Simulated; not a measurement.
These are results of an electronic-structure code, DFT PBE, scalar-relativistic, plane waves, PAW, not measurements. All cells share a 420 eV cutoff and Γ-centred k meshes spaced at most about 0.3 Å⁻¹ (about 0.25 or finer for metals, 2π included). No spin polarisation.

All energies are static (0 K, no zero-point motion).

**Question.** Order these relaxed structures of Ga₂Te₃O by energy, lowest first, with the energy over the lowest of them.
A.

```xyz
6
Lattice="3.9737 0.0000 0.0000 -1.9869 3.4413 0.0000 0.0000 0.0000 10.0634" Properties=species:S:1:pos:R:3 pbc="T T T"
Ga    1.9869    1.1471    0.9749
Ga    0.0000    2.2942    9.0885
Te    0.0000    0.0000    5.0317
Te    1.9869    1.1471    7.1013
Te    0.0000    2.2942    2.9621
O     0.0000    0.0000    0.0000
```

B.

```xyz
6
Lattice="5.9241 0.0000 0.0000 -2.9620 5.1304 0.0000 0.0000 0.0000 5.9080" Properties=species:S:1:pos:R:3 pbc="T T T"
Ga    0.0000    3.4203    2.9540
Ga    2.9620    1.7101    2.9540
Te   -1.4810    2.5652    0.0000
Te    2.9620    0.0000    0.0000
Te    1.4810    2.5652    0.0000
O     0.0000    0.0000    2.9540
```

**Answer.** A (0 meV/atom), B (585 meV/atom). Forms: A P-3m1; B P6/mmm. B holds Te–Te nets (shortest 2.96 Å); in A the shortest Te–Te distance is 3.09 Å, near bonding range too. Both come from invented guesses.

These runs have no spin–orbit coupling, which can matter for Te. O stands nearly free of neighbours here, and without spin polarisation the energy of such atoms comes out too high. Cells relaxed within their symmetry can be saddle points. Some structure types and database cells were kept out of the candidates from the start, so a known form may be missing.
